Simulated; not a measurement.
An input:

```yaml
crystal:
  lattice:
    - [2.6155329916, 0.0, 0.0]
    - [0.0, 2.6155329916, 0.0]
    - [0.0, 0.0, 2.6155329916]
  atoms:
    - { symbol: Li, position: [0.0, 0.0, 0.0] }
hamiltonian:
  xc: pbesol
  pseudopotentials:
    kind: paw
    paw:
      Li: "pseudopotentials/Li.paw"
basis:
  ecutwfc: 420
  fft_grid_basis: typed
kpoints:
  mp_grid: { grid: [13, 13, 13], shift: [0, 0, 0] }
magnetization:
  spin_polarized: false
scf:
  occupations: { method: fermi_dirac, width: 0.1 }
  lower_state_search: "off"
output:
  stress: true
  write_density: true
  write_potential: true
  elf: true
  volumetric_format: npy
```

Output

```
Warning: the record states the generating functional pbe (its physics header spells it `PBE`), which answers neither for hamiltonian.xc's functional nor for the pbesol family's — results may be inconsistent (PPs are generated against a specific XC)
Engine: dft, aarch64-unknown-linux-gnu
Pseudopotentials: kind: paw
Pseudopotential: Li, paw, valence charge 3, recommended cutoff 420 eV (normal) 
Functional definition: PBEsol
  exchange = pbesol_x
  correlation = pbesol_c
Crystal: 1 atoms, lattice volume = 17.893 Å³
Basis set: ecut = 420 eV, 365 PW (Γ)
Bands: 6, of which v1, the nominal top of the filled ones, is band 2 counted from 1 (1 counted from 0)
Symmetry: 48 space group operations
Space group: Pm-3m (ITA 221), of the structure as read, at distance tolerance 2.6e-5 Å
k-points: 84 of 2197
Non-local potential: Li, projectors of the file, l = 0: 3, l = 1: 2, l = 2: 1
PAW form: soft (Blöchl's): semilocal exchange-correlation on the pseudo side does not see the compensation charge
PAW one-centre angular grid: Li, 110 points (default); XC on 64 Gauss nodes
Initial density: superposition of atomic densities (neutral atoms: chi_scale 0, normalization atom), corrected by the library's trained network
Initial wavefunctions: pseudopotential atomic-orbital guess
Functional: x = pbesol(κ = 0.804, μ = 0.12345679012345678), c = pbesol(β = 0.046)
SCF iter   1: F=—  HF=-202.872873 eV  |F-HF|=—  |Δ(HF+E_count)|=         —  Δρ=1.90e-3  dr2=2.67e-4  ethr=1.77e-3  ⟨swp⟩=4.1  Hψ=3854  notcnv=0
SCF iter   2: F=—  HF=-202.872233 eV  |F-HF|=—  |Δ(HF+E_count)|=   6.41e-4  Δρ=7.35e-4  dr2=4.05e-5  ethr=8.89e-6  ⟨swp⟩=2.1  Hψ=1266  notcnv=0
SCF iter   3: F=—  HF=-202.872123 eV  |F-HF|=—  |Δ(HF+E_count)|=   1.09e-4  Δρ=2.70e-5  dr2=5.95e-8  ethr=3.33e-9  ⟨swp⟩=5.7  Hψ=3274  notcnv=0
iter 4 did not close the SCF: its close was put off for the readings that it lacked (scf_convergence_deferred on its scf_iter line)
SCF iter   4: F=-202.872123 eV  HF=-202.872123 eV  |F-HF|=1.28e-9  |Δ(HF+E_count)|=   6.14e-8  Δρ=3.38e-6  dr2=9.78e-10  ethr=1.98e-9  ⟨swp⟩=1.8  Hψ=560  notcnv=0
iter 5 did not close the SCF: its close was put off for the readings that it lacked (scf_convergence_deferred on its scf_iter line)
SCF iter   5: F=-202.872123 eV  HF=-202.872123 eV  |F-HF|=2.84e-14  |Δ(HF+E_count)|=   1.29e-9  Δρ=3.30e-8  dr2=1.17e-13  ethr=3.26e-11  ⟨swp⟩=1.6  Hψ=539  notcnv=0
SCF iter   6: F=-202.872123 eV  HF=-202.872123 eV  |F-HF|=0.00e0  |Δ(HF+E_count)|=  3.41e-13  Δρ=2.69e-9  dr2=6.25e-16  ethr=1.00e-12  ⟨swp⟩=2.0  Hψ=1392  notcnv=0
SCF 1 converged in 6 iterations: F = -202.872123 eV  dr2 = 6.25e-16
SCF converged after 6 iterations
Free energy (F): -202.872123 eV
Harris-Foulkes:  -202.872123 eV  (|F-HF|=0.00e0)
Internal energy: -202.861537 eV  (E = F + TS)
E sigma→0 (E₀):  -202.866830 eV
Entropy (-TS):   -0.010586 eV (-10.586 meV/atom)
Fermi energy:    1.414290 eV
--- Per-component energies (eV) ---
  E_band       = -89.158556
  E_kinetic    = 21.609642
  E_local      = -129.743340  (includes V_loc(G=0)·N_el)
  E_nonlocal   = -33.141368
  E_hartree    = 38.416799
  E_xc         = -10.107124
  E_vxc        = -13.094434  (∫ρ·V_xc dr)
  E_paw        = -19.603666  (= ΣΔE_a)
  E_vpaw       = -11.622671  (= ΣTr[D̂ρ^β])
  E_aug_tail   = 0.000018  (compensation charges beyond the density's cutoff)
  E_ewald      = -70.292499
  E_smearing   = -0.010586  (= −TS)
  E_closure    = 0.000000  (closes the sum)
  Σ components = -202.872123   (vs F -202.872123, Δ=0.00e0)
--- Stress (GPa, compression-positive) ---
        1.949269      -0.000000      -0.000000
        0.000000       1.949269       0.000000
        0.000000       0.000000       1.949269
  P = ⅓ Tr σ = 1.9493 GPa (19.493 kbar)
--- Band table (eV; the first three rows and the last of 84) ---
  k-point 0: bands = ["-44.6196", "-2.2405", "14.5081", "14.5081", "14.5081", "16.9509"]
  k-point 1: bands = ["-44.6175", "-2.1488", "12.8388", "14.6230", "14.6230", "17.0781"]
  k-point 2: bands = ["-44.6120", "-1.8754", "10.5549", "14.9641", "14.9641", "17.4589"]
  k-point 83: bands = ["-44.5228", "8.0914", "8.6358", "8.6358", "12.0599", "12.6223"]
```

Cost: the PBEsol equation of state behind this needed 0.45 s of wall time on 2 threads of Arm Neoverse V2. The host was shared with other jobs. The program was a development build.
